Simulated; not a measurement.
An input:

```yaml
crystal:
  lattice:
    - [5.2458447323, 0.0, 0.0]
    - [0.0, 5.2458447323, 0.0]
    - [0.0, 0.0, 5.2458447323]
  atoms:
    - { symbol: Al, position: [1.0, 0.0, 0.0] }
    - { symbol: Al, position: [0.5, 0.5, 0.5] }
    - { symbol: Al, position: [0.25, 1.0, 0.5] }
    - { symbol: Al, position: [0.75, 1.0, 0.5] }
    - { symbol: Al, position: [0.5, 0.25, 0.0] }
    - { symbol: Al, position: [0.5, 0.75, 1.0] }
    - { symbol: Al, position: [0.0, 0.5, 0.25] }
    - { symbol: Al, position: [0.0, 0.5, 0.75] }
hamiltonian:
  xc: blyp
  pseudopotentials:
    kind: paw
    paw:
      Al: "pseudopotentials/Al.paw"
basis:
  ecutwfc: 420
  fft_grid_basis: typed
kpoints:
  mp_grid: { grid: [7, 7, 7], shift: [0, 0, 0] }
magnetization:
  spin_polarized: false
scf:
  occupations: { method: fermi_dirac, width: 0.1 }
```

and its output:

```
Engine: dft, aarch64-unknown-linux-gnu
Pseudopotentials: kind: paw
Pseudopotential: Al, paw, valence charge 3, recommended cutoff 420 eV (normal) 
Functional definition: BLYP
  parameter beta = 0.0042
  parameter a = 0.04918
  parameter b = 0.132
  parameter c = 0.2533
  parameter d = 0.349
  exchange = b88_x(beta = beta)
  correlation = lyp_c(a = a, b = b, c = c, d = d)
Crystal: 8 atoms, lattice volume = 144.360 Å³
Basis set: ecut = 420 eV, 2801 PW (Γ), exchange–correlation on 72×72×72 points (8 copies of the dense FFT grid, shifted against one another)
Bands: 20, of which v1, the nominal top of the filled ones, is band 12 counted from 1 (11 counted from 0)
Symmetry: 48 space group operations
Space group: Pm-3n (ITA 223), of the structure as read, at distance tolerance 5.2e-5 Å
k-points: 20 of 343
Non-local potential: Al, projectors of the file, l = 0: 2, l = 1: 2, l = 2: 1
PAW form: soft (Blöchl's): semilocal exchange-correlation on the pseudo side does not see the compensation charge
PAW frozen core: Al, regenerated for the run's functional, and the local potential with it (the file was generated under x = pbe(κ = 0.804, μ = 0.2195149727645171), c = pbe(β = 0.06672455060314922))
PAW one-centre angular grid: Al, 110 points (default); XC on 64 Gauss nodes
Initial density: superposition of atomic densities (neutral atoms: chi_scale 0, normalization atom), corrected by the library's trained network
Initial wavefunctions: pseudopotential atomic-orbital guess
Functional: x = b88, c = lyp
SCF iter   1: F=—  HF=-4323.629092 eV  |F-HF|=—  |Δ(HF+E_count)|=         —  Δρ=4.93e-3  dr2=4.53e-2  ethr=1.77e-3  ⟨swp⟩=6.1  Hψ=2303  notcnv=0
SCF iter   2: F=—  HF=-4323.621402 eV  |F-HF|=—  |Δ(HF+E_count)|=   7.69e-3  Δρ=3.14e-3  dr2=1.87e-2  ethr=1.89e-4  ⟨swp⟩=1.0  Hψ=560  notcnv=0
SCF iter   3: F=—  HF=-4323.617439 eV  |F-HF|=—  |Δ(HF+E_count)|=   3.96e-3  Δρ=3.43e-4  dr2=2.07e-4  ethr=7.81e-5  ⟨swp⟩=2.0  Hψ=626  notcnv=0
SCF iter   4: F=—  HF=-4323.617405 eV  |F-HF|=—  |Δ(HF+E_count)|=   3.42e-5  Δρ=4.96e-5  dr2=2.92e-6  ethr=8.64e-7  ⟨swp⟩=2.0  Hψ=646  notcnv=0
SCF iter   5: F=—  HF=-4323.617766 eV  |F-HF|=—  |Δ(HF+E_count)|=   3.61e-4  Δρ=8.05e-6  dr2=8.08e-8  ethr=4.17e-10  ⟨swp⟩=1.1  Hψ=1204  notcnv=0
SCF iter   6: F=-4323.617766 eV  HF=-4323.617766 eV  |F-HF|=1.39e-9  |Δ(HF+E_count)|=   6.01e-8  Δρ=1.19e-6  dr2=1.65e-9  ethr=3.37e-10  ⟨swp⟩=1.0  Hψ=1115  notcnv=0
SCF 1 converged in 6 iterations: F = -4323.617766 eV  dr2 = 1.65e-9
SCF converged after 6 iterations
Free energy (F): -4323.617766 eV
Harris-Foulkes:  -4323.617766 eV  (|F-HF|=1.39e-9)
Internal energy: -4323.510145 eV  (E = F + TS)
E sigma→0 (E₀):  -4323.563956 eV
Entropy (-TS):   -0.107621 eV (-13.453 meV/atom)
Fermi energy:    7.525147 eV
--- Per-component energies (eV) ---
  E_band       = 79.766128
  E_kinetic    = 173.450079
  E_local      = 59.876333  (includes V_loc(G=0)·N_el)
  E_nonlocal   = 88.942660
  E_hartree    = 1.564970
  E_xc         = -303.664227
  E_vxc        = -213.902292  (∫ρ·V_xc dr)
  E_paw        = -3774.239975  (= ΣΔE_a)
  E_vpaw       = -31.730538  (= ΣTr[D̂ρ^β])
  E_aug_tail   = -0.000022  (compensation charges beyond the density's cutoff)
  E_ewald      = -569.536502
  E_core_change = 0.096538  (= ΣΔE_core)
  E_smearing   = -0.107621  (= −TS)
  E_closure    = 0.000000  (closes the sum)
  Σ components = -4323.617766   (vs F -4323.617766, Δ=0.00e0)
```

Launched by

```sh
dft run input.yaml --threads 4 --pin off --max-ram 8192MiB --backend cpu --events-out ev --progress --plain --runs-dir out
```

On 4 threads of Arm Neoverse V2 (shared host) this took about 0.83 s of wall time and 2.7 s of CPU time, with 0.39 GiB at the peak.
